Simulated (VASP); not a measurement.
# TiSe (Pm-3m) in VASP: further runs

Runs on TiSe. Level: PBE+U. Tasks: single point.

Program: VASP 6.6.1. These are calculated values, not measurements. Logs are shortened: lines on timing, memory, paths and dates and some standing lists are left out, and cuts for length are marked.

### 1 The crystal as given

Symmetry: Pm-3m, No. 221, cubic system. The conventional cell has a = 3.403 Å, b = 3.403 Å, c = 3.403 Å, α = 90.00°, β = 90.00°, γ = 90.00°. Ti (site symmetry m-3m) is surrounded by 8 Se at 2.95 Å. Around Se (site symmetry m-3m) lie 8 Ti at 2.95 Å.

The cell comes from a database or a generator and needn't be the stable form of this composition.

### 2 Single point, PBE+U, collinear spin, ferromagnetic start

INCAR reads:

```
SYSTEM = TiSe
PREC = Accurate
ENCUT = 520
EDIFF = 1E-7
ISMEAR = 0
SIGMA = 0.05
LREAL = .FALSE.
LASPH = .TRUE.
NELM = 100
ALGO = Normal
ISIF = 2
LWAVE = .FALSE.
LCHARG = .TRUE.
ISPIN = 2
MAGMOM = 1 0
LORBIT = 11
LMAXMIX = 4
LDAU = .TRUE.
LDAUTYPE = 2
LDAUL = 2 -1
LDAUU = 3 0
LDAUJ = 0 0
LDAUPRINT = 1
GGA = PE
LELF = .TRUE.
LVHAR = .TRUE.
NBANDS = 20
```

KPOINTS reads:

```
regular mesh
0
G
  6 6 6
  0 0 0
```

POSCAR reads:

```
TiSe
1.0
    3.4034008100      0.0000000000      0.0000000000
    0.0000000000      3.4034008100      0.0000000000
    0.0000000000      0.0000000000      3.4034008100
Ti Se
1 1
Direct
    0.0000000000      0.0000000000      0.0000000000
    0.5000000000      0.5000000000      0.5000000000
```

Potentials or basis: VASP PAW PBE potentials, release 64 (Ti_sv, Se).

Launch:

```console
$ cat potpaw_PBE.64/Ti_sv/POTCAR potpaw_PBE.64/Se/POTCAR > POTCAR
$ mpirun -np 1 vasp_std > vasp.out
```

OUTCAR:

```text
SYSTEM = TiSe
   PREC = Accurate
   ENCUT = 520
   EDIFF = 1E-7
   ISMEAR = 0
   LREAL = .FALSE.
   LASPH = .TRUE.
   NELM = 100
   ISIF = 2
   ISPIN = 2
   LORBIT = 11
   GGA = PE

 ion  position               nearest neighbor table
   1  0.000  0.000  0.000-
   2  0.500  0.500  0.500-

  LATTYP: Found a simple cubic cell.
 ALAT       =     3.4034008100

  Lattice vectors:

 A1 = (   3.4034008100,   0.0000000000,   0.0000000000)
 A2 = (   0.0000000000,   3.4034008100,   0.0000000000)
 A3 = (   0.0000000000,   0.0000000000,   3.4034008100)

Analysis of symmetry for initial positions (statically):
=====================================================================
 Subroutine PRICEL returns:
 Original cell was already a primitive cell.

 Routine SETGRP: Setting up the symmetry group for a
 simple cubic supercell.

 Subroutine GETGRP returns: Found 48 space group operations
 (whereof 48 operations were pure point group operations)
 out of a pool of 48 trial point group operations.

The static configuration has the point symmetry O_h .

Analysis of symmetry for dynamics (positions and initial velocities):
=====================================================================
 Subroutine PRICEL returns:
 Original cell was already a primitive cell.

 Routine SETGRP: Setting up the symmetry group for a
 simple cubic supercell.

 Subroutine GETGRP returns: Found 48 space group operations
 (whereof 48 operations were pure point group operations)
 out of a pool of 48 trial point group operations.

The dynamic configuration has the point symmetry O_h .

Analysis of structural, dynamic, and magnetic symmetry:
=====================================================================
 Subroutine PRICEL returns:
 Original cell was already a primitive cell.

 Routine SETGRP: Setting up the symmetry group for a
 simple cubic supercell.

 Subroutine GETGRP returns: Found 48 space group operations
 (whereof 48 operations were pure point group operations)
 out of a pool of 48 trial point group operations.

The overall configuration has the point symmetry O_h .

 Subroutine INISYM returns: Found 48 space group operations
 (whereof 48 operations are pure point group operations),
 and found     1 'primitive' translations

[... 159 lines left out ...]
  o =  0.0811  v =  0.0000  0.8013  0.0000  0.5983 -0.0000  0.0000  0.0000  0.0000  0.0000  0.0000      0.0000  0.0000  0.0000  0.0000  0.0000  0.0000  0.0000  0.0000  0.0000  0.0000
  o =  0.3070  v =  0.0000  0.0000  0.0000  0.0000  0.0000  0.0000 -0.0000  0.9999  0.0000 -0.0167      0.0000  0.0000  0.0000  0.0000  0.0000  0.0000  0.0000  0.0000  0.0000  0.0000
  o =  0.3070  v =  0.0000  0.0000  0.0000  0.0000  0.0000  0.0000  0.0000  0.0167  0.0000  0.9999      0.0000  0.0000  0.0000  0.0000  0.0000  0.0000  0.0000  0.0000  0.0000  0.0000
  o =  0.3486  v =  0.0000 -0.0000 -0.9994  0.0000 -0.0357  0.0000  0.0000  0.0000  0.0000  0.0000      0.0000  0.0000  0.0000  0.0000  0.0000  0.0000  0.0000  0.0000  0.0000  0.0000
  o =  0.3486  v =  0.0000  0.0000 -0.0357  0.0000  0.9994  0.0000  0.0000  0.0000  0.0000  0.0000      0.0000  0.0000  0.0000  0.0000  0.0000  0.0000  0.0000  0.0000  0.0000  0.0000

 number of electron      18.0000010 magnetization       0.1106129

 Free energy of the ion-electron system (eV)
  ---------------------------------------------------
  ext. energy  EPLUGINS =         0.00000000
  ---------------------------------------------------
  free energy    TOTEN  =       -10.61985684 eV

  energy without entropy =      -10.61882857  energy(sigma->0) =      -10.61934270

 E-fermi :   7.4140     XC(G=0): -10.7647

 val. band max:        7.4131204540   @ k =   0.5000   0.3333   0.3333
 cond. band min:       7.4958320403   @ k =   0.3333   0.3333   0.3333
 fundamental gap:      0.0827115863
 Fermi energy:         7.4139993751

 spin component 1

 k-point     1 :       0.0000    0.0000    0.0000
  band No.  band energies     occupation
      1     -51.1691      1.00000
      2     -27.3539      1.00000
      3     -27.3539      1.00000
      4     -27.3539      1.00000
      5      -7.4753      1.00000
      6       5.6159      1.00000
[... 436 lines left out ...]
      6       2.1557      1.00000
[... 12 lines left out ...]
     19      25.7808      0.00000
     20      25.7808      0.00000
 Fermi energy:         7.4139993751

 spin component 2

 k-point     1 :       0.0000    0.0000    0.0000
  band No.  band energies     occupation
      1     -51.0866      1.00000
      2     -27.2721      1.00000
      3     -27.2721      1.00000
      4     -27.2721      1.00000
      5      -7.4678      1.00000
      6       5.6231      1.00000
[... 449 lines left out ...]
     19      25.7905      0.00000
     20      25.7905      0.00000

------------------------ aborting loop because EDIFF is reached ----------------------------------------

  FORCE on cell =-STRESS in cart. coord.  units (eV):
  Direction    XX          YY          ZZ          XY          YZ          ZX
  --------------------------------------------------------------------------------------
  -------------------------------------------------------------------------------------
  Total       -2.7721161     -2.7721161     -2.7721161      0.0000000      0.0000000      0.0000000
  in kB     -112.6633601   -112.6633601   -112.6633601      0.0000000      0.0000000      0.0000000
  external PRESSURE =    -112.6633601 kB  Pullay stress =       0.0000000 kB

 VOLUME and BASIS-vectors are now :
 -----------------------------------------------------------------------------
  energy-cutoff  :      520.00
  volume of cell :       39.42
      direct lattice vectors                 reciprocal lattice vectors
     3.403400810  0.000000000  0.000000000     0.293823753  0.000000000  0.000000000
     0.000000000  3.403400810  0.000000000     0.000000000  0.293823753  0.000000000
     0.000000000  0.000000000  3.403400810     0.000000000  0.000000000  0.293823753

 POSITION                                       TOTAL-FORCE (eV/Angst)
 -----------------------------------------------------------------------------------
      0.00000      0.00000      0.00000         0.000000      0.000000      0.000000
      1.70170      1.70170      1.70170         0.000000      0.000000      0.000000
 -----------------------------------------------------------------------------------
    total drift:                               -0.000000      0.000000     -0.000000

  FREE ENERGIE OF THE ION-ELECTRON SYSTEM (eV)
  ---------------------------------------------------
  free  energy   TOTEN  =       -10.6198568387 eV

  energy  without entropy=      -10.6188285710  energy(sigma->0) =      -10.61934270

 total charge

# of ion       s       p       d       tot
------------------------------------------
    1        2.129   6.044   1.781   9.954
    2        1.453   2.346   0.040   3.839
--------------------------------------------------
tot          3.581   8.391   1.821  13.793

 magnetization (x)

# of ion       s       p       d       tot
------------------------------------------
    1        0.000   0.002   0.083   0.085
    2       -0.000   0.003   0.001   0.004
--------------------------------------------------
tot          0.000   0.006   0.083   0.089
```

Run time: 25 s. Hardware: 1 thread of Intel Xeon Platinum 8488C (Sapphire Rapids), shared host; peak memory 0.18 GiB.

What came out:

* Free energy: -10.6199 eV
* Pressure: -11.3 GPa
* Band gap on the k mesh: none (metal or under the smearing width)
* Net moment: 0.11 μB per cell
* Site moments: Ti +0.09; Se +0.00 μB
* Valence electrons inside the program's atomic spheres: Ti 9.95; Se 3.84

Levels at points of the mesh, in eV from the Fermi level:
Spin up:
| k point | band 6 | band 7 | band 8 | band 9 | band 10 | band 11 | band 12 | band 13 |
| --- | --- | --- | --- | --- | --- | --- | --- | --- |
| (0.00, 0.00, 0.00) | -1.80 | -1.80 | -1.80 | -1.66 | -1.66 | 1.07 | 1.41 | 1.41 |
| (0.50, 0.00, 0.00) | -7.06 | -2.17 | -2.17 | -1.09 | 1.11 | 1.56 | 2.90 | 2.90 |
| (0.50, 0.50, 0.00) | -5.37 | -5.37 | -1.84 | -0.45 | 0.60 | 0.60 | 0.84 | 1.23 |
| (0.50, 0.50, 0.50) | -5.26 | -5.26 | -5.26 | 1.27 | 1.27 | 1.93 | 1.93 | 1.93 |
Spin down:
| k point | band 5 | band 6 | band 7 | band 8 | band 9 | band 10 | band 11 | band 12 | band 13 | band 14 |
| --- | --- | --- | --- | --- | --- | --- | --- | --- | --- | --- |
| (0.00, 0.00, 0.00) | -14.88 | -1.79 | -1.79 | -1.79 | -1.48 | -1.48 | 1.11 | 1.46 | 1.46 | 1.46 |
| (0.50, 0.00, 0.00) | -13.85 | -7.03 | -2.16 | -2.16 | -0.88 | 1.34 | 1.60 | 2.93 | 2.93 | 3.78 |
| (0.50, 0.50, 0.00) | -13.22 | -5.36 | -5.36 | -1.71 | -0.45 | 0.63 | 0.63 | 0.88 | 1.48 | 2.98 |
| (0.50, 0.50, 0.50) | -12.35 | -5.25 | -5.25 | -5.25 | 1.52 | 1.52 | 1.98 | 1.98 | 1.98 | 3.13 |

Eigenvalues of the final occupation matrices:
```tsv
site	spin	trace	eigenvalues
site 1 d	1	0.94	0.08 0.08 0.08 0.35 0.35
site 1 d	2	0.86	0.08 0.08 0.08 0.31 0.31
```

### 3 Single point, PBE+U, collinear spin, antiferromagnetic start

INCAR reads:

```
SYSTEM = TiSe
ALGO     = Normal         ! electronic algorithm
EDIFF    = 1E-7           ! SCF threshold, eV
ENCUT    = 520            ! plane-wave cutoff, eV
GGA      = PE             ! functional
ISIF     = 2              ! what is computed and relaxed
ISMEAR   = 0              ! smearing method
ISPIN    = 2              ! spin polarisation
LASPH    = .TRUE.         ! aspherical terms in the spheres
LCHARG   = .FALSE.        ! write CHGCAR
LDAU     = .TRUE.         ! DFT+U
LDAUJ    = 0 0          
LDAUL    = 2 -1           ! shell
LDAUPRINT= 1            
LDAUTYPE = 2            
LDAUU    = 3 0            ! U, eV
LMAXMIX  = 4              ! l up to which the mixer works
LORBIT   = 11             ! projections on sites
LREAL    = .FALSE.        ! projectors in reciprocal space
LWAVE    = .FALSE.        ! write WAVECAR
MAGMOM   = 1 -1 0 0       ! initial moments
NBANDS   = 30             ! bands
NELM     = 100            ! most SCF steps
PREC     = Accurate       ! precision mode
SIGMA    = 0.05           ! smearing width, eV
```

KPOINTS reads:

```
k-points
0
G
  6 6 3
  0 0 0
```

POSCAR reads:

```
TiSe
1.0
    3.4034008100      0.0000000000      0.0000000000
    0.0000000000      3.4034008100      0.0000000000
    0.0000000000      0.0000000000      6.8068016200
Ti Se
2 2
Direct
    0.0000000000      0.0000000000      0.0000000000
    0.0000000000      0.0000000000      0.5000000000
    0.5000000000      0.5000000000      0.2500000000
    0.5000000000      0.5000000000      0.7500000000
```

Potentials or basis: VASP PAW PBE potentials, release 64 (Ti_sv, Se).

Launch:

```console
$ cat potpaw_PBE.64/Ti_sv/POTCAR potpaw_PBE.64/Se/POTCAR > POTCAR
$ mpirun -np 1 vasp_std > vasp.out
```

Wall time 95 s (1 thread of Intel Xeon Platinum 8488C (Sapphire Rapids), shared host); peak memory 0.26 GiB.

The run converged. Its results:

- Free energy: -21.5291 eV
- Pressure: -8.1 GPa
- Band gap on the k mesh: none (metal or under the smearing width)
- Net moment: 0.00 μB per cell
- Site moments: Ti +0.48, -0.48; Se +0.00 μB
- Valence electrons inside the program's atomic spheres: Ti 9.99; Se 3.86

Stress tensor (GPa, compression positive):
```
-8.92  0.00  0.00
 0.00 -8.92  0.00
 0.00  0.00 -6.47
```

Levels at points of the mesh, in eV from the Fermi level:
Spin up:
| k point | band 16 | band 17 | band 18 | band 19 | band 20 | band 21 |
| --- | --- | --- | --- | --- | --- | --- |
| (0.00, 0.00, 0.00) | -1.93 | -1.91 | -1.67 | -0.92 | 0.98 | 1.27 |
| (0.50, 0.00, 0.00) | -2.06 | -1.36 | -0.58 | 0.60 | 0.65 | 0.90 |
| (0.50, 0.50, 0.00) | -2.21 | -0.57 | 0.66 | 0.66 | 0.84 | 1.12 |
Spin down:
```csv
k point,band 16,band 17,band 18,band 19,band 20,band 21
"(0.00, 0.00, 0.00)",-1.93,-1.91,-1.67,-0.92,0.98,1.27
"(0.50, 0.00, 0.00)",-2.06,-1.36,-0.58,0.60,0.65,0.90
"(0.50, 0.50, 0.00)",-2.21,-0.57,0.66,0.66,0.84,1.12
```

Eigenvalues of the final occupation matrices:
```tsv
site	spin	trace	eigenvalues
site 1 d	1	1.16	0.08 0.08 0.09 0.22 0.68
site 1 d	2	0.68	0.07 0.07 0.07 0.07 0.40
site 2 d	1	0.68	0.07 0.07 0.07 0.07 0.40
site 2 d	2	1.16	0.08 0.08 0.09 0.22 0.68
```
